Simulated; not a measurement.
## Trial structures of VF2: starts and ends

These are results of DFT PBE, scalar-relativistic, plane waves, PAW, not measurements. Settings: cutoff 420 eV, Γ-centred meshes spaced at most about 0.3 Å⁻¹, and about 0.25 Å⁻¹ or finer for metals (2π included), Gaussian smearing. Collinear spin in cells that started with moments and kept them past the coarse steps, no spin elsewhere.

Each guess was relaxed in cell and atoms at zero pressure, within the symmetry of its start. All energies are static (0 K, no zero-point motion). Coordination counts F atoms around V (those within 1.25 times the shortest such distance or 1.15 times the sum of covalent radii; the shortest distance is added where it is long for a bond).

```
guess    made from  start group  V start (Å³/atom)         end group  V end (Å³/atom)  coordination at the end  gap on mesh (eV)  largest moment (μB)  E over the lowest end (meV/atom)
    1    EuF2 type        Fm-3m               11.2  Fm-3m (fluorite)             11.6                      V 8                 0                  2.4                                31
    2  random cell       P4/mmm               13.5                 ?                ?                        ?                 ?                    ?                                 ?
    3  random cell       P6/mmm               11.9            P6/mmm             16.4                      V 2                 0                    -                               309
    4  random cell       P6/mmm               12.3            P6/mmm             10.3          V 12 from 2.5 Å                 0                  1.9                               988
    5    Ni2H type         P3m1               10.2             P-3m1             12.5                      V 6                 0                  0.0                                 0
```

Guess 2 as it starts:

Space group P4/mmm (No. 123). a = 3.748 Å, b = 3.748 Å, c = 2.890 Å, α = 90.00°, β = 90.00°, γ = 90.00°
| atom | site | symmetry | x | y | z |
| --- | --- | --- | --- | --- | --- |
| V | 1b | 4/mmm | 0.0000 | 0.0000 | 0.5000 |
| F | 1a | 4/mmm | 0.0000 | 0.0000 | 0.0000 |
| F | 1c | 4/mmm | 0.5000 | 0.5000 | 0.0000 |

Question: Predict the end of this guess and its energy over the lowest end.

Answer: It ends in space group P4/mmm (No. 123), with a = 3.607 Å, c = 3.634 Å, 15.8 Å³/atom and no gap, with moments up to 1.9 μB. It lies 0.90 eV/atom over the lowest end, above guess 3 and below guess 4. Counting F atoms around V, this end has V 2 and the lowest (guess 5) has V 6.

```cif
data_structure
_symmetry_space_group_name_H-M 'P4/mmm'
_symmetry_Int_Tables_number 123
_cell_length_a 3.6068
_cell_length_b 3.6068
_cell_length_c 3.6343
_cell_angle_alpha 90.000
_cell_angle_beta 90.000
_cell_angle_gamma 90.000
_cell_volume 47.28
loop_
_atom_site_label
_atom_site_type_symbol
_atom_site_symmetry_multiplicity
_atom_site_Wyckoff_symbol
_atom_site_fract_x
_atom_site_fract_y
_atom_site_fract_z
_atom_site_occupancy
V1 V 1 b 0.00000 0.00000 0.50000 1
F1 F 1 a 0.00000 0.00000 0.00000 1
F2 F 1 c 0.50000 0.50000 0.00000 1
```

Energies over the elements count from the elements' standard structures at the same level (F₂ as a molecule), with no fitted energy shifts.

Question: Is the lowest end bound against the elements?

Answer: Yes: its formation energy is −2.21 eV/atom. A negative formation energy is needed for stability but isn't enough: competing phases decide.

Weakly bound directions are ill-defined at this level, which has no dispersion term (P-3m1, P6/mmm at 16.4 Å³/atom), and this can change margins and order among such cells. In such compounds of V a zero gap at this level may well be an artefact, since no Hubbard U is applied. In P6/mmm at 16.4 Å³/atom an odd number of electrons in the primitive cell allows no gap without spin; a larger cell or a magnetic state could open one. The magnetic state reached may not be the lowest. Trial moments died out on the coarse mesh in P6/mmm; another magnetic start might hold. Cells relaxed within their symmetry can be saddle points. The part of the Crystallography Open Database at hand lists VF2 in space group No. 136, which no cell shown has. Some types were kept out of the candidates beforehand, so the set may lack a known form.

Wall-clock times with 3 atoms in the input, where recorded: PBE single point, 4.5 s; PBE cell relaxation (5 runs), 46 s to 6.7 min each. They ran on one thread of Arm Neoverse V1. Launch command: `dft run input.yaml --threads 1 --pin off --max-ram 2560MiB --backend cpu --events-out ev --progress --plain --runs-dir out`. Each time covers all that its run computed. The hosts were shared, so the times are rough. The program was a development build.
